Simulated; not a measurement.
This guess for BeZn3Se4 is about to be relaxed.

```yaml
crystal:
  lattice:
    - [-2.73822, 2.73822, 5.47644]
    - [2.73822, -2.73822, 5.47644]
    - [2.73822, 2.73822, -5.47644]
  atoms:
    - { symbol: Be, position: [0.00000, 0.00000, 0.00000] }
    - { symbol: Zn, position: [0.75000, 0.25000, 0.50000] }
    - { symbol: Zn, position: [0.50000, 0.50000, 0.00000] }
    - { symbol: Zn, position: [0.25000, 0.75000, 0.50000] }
    - { symbol: Se, position: [0.87500, 0.37500, 0.00000] }
    - { symbol: Se, position: [0.62500, 0.62500, 0.50000] }
    - { symbol: Se, position: [0.37500, 0.87500, 0.00000] }
    - { symbol: Se, position: [0.12500, 0.12500, 0.50000] }
```

The calculation used DFT PBE, scalar-relativistic, plane waves, PAW. Cutoff 420 eV, Gaussian smearing, Γ-centred meshes. Cell and atoms relax first on a coarse mesh and then on a converged one. In between, the cell is made exact in the group found at 0.06 Å. The steps can't lower the symmetry of their start. No spin polarisation.

A guess keeps its type if space group and coordination stay and the shape of the cell changes little (axis ratios within about 15 %, angles within 6°); the volume may change.

**Question.** Does this structure survive the relaxation?

**Answer.** It keeps its type. The symmetry stays I-42m (No. 121). The volume per atom grows by 6.3 %, from 20.5 to 21.8 Å³. The shortest distance goes from 2.37 Å (Be–Se and Zn–Se) to 2.26 Å (Be–Se). The ratio c/a of the conventional cell changes by a factor of 1.00. Counting neighbours within 15 % of an atom's shortest distance, the start has Be 4, Se 4, Zn 4 and the end Be 4, Se 4, Zn 4.

Energies over the elements count from the elements' standard structures at the same level, with no fitted energy shifts.

**Question.** At what energy does it end?

**Answer.** −0.723 eV/atom. It lies below the elements, which doesn't yet make it stable against other compounds or structures.

The last run used an 8×8×8 mesh for its 8-atom cell and Gaussian smearing of 0.02 eV. The reference form of Se is held partly by dispersion forces, which this level lacks. A later test with randomly moved atoms came back to the same energy, though modes that don't fit the test's cell weren't probed.

Wall time of the runs with 8 atoms in the input, where recorded: PBE single point, 15 s; PBE cell relaxation (2 runs), 83 s to 4.7 min each. They ran on one thread of AMD EPYC (Zen 3). Launch command: `dft run input.yaml --threads 1 --pin off --max-ram 2560MiB --backend cpu --events-out ev --progress --plain --runs-dir out`. Each time covers all that its run computed. The hosts were shared, and the program was a development build.
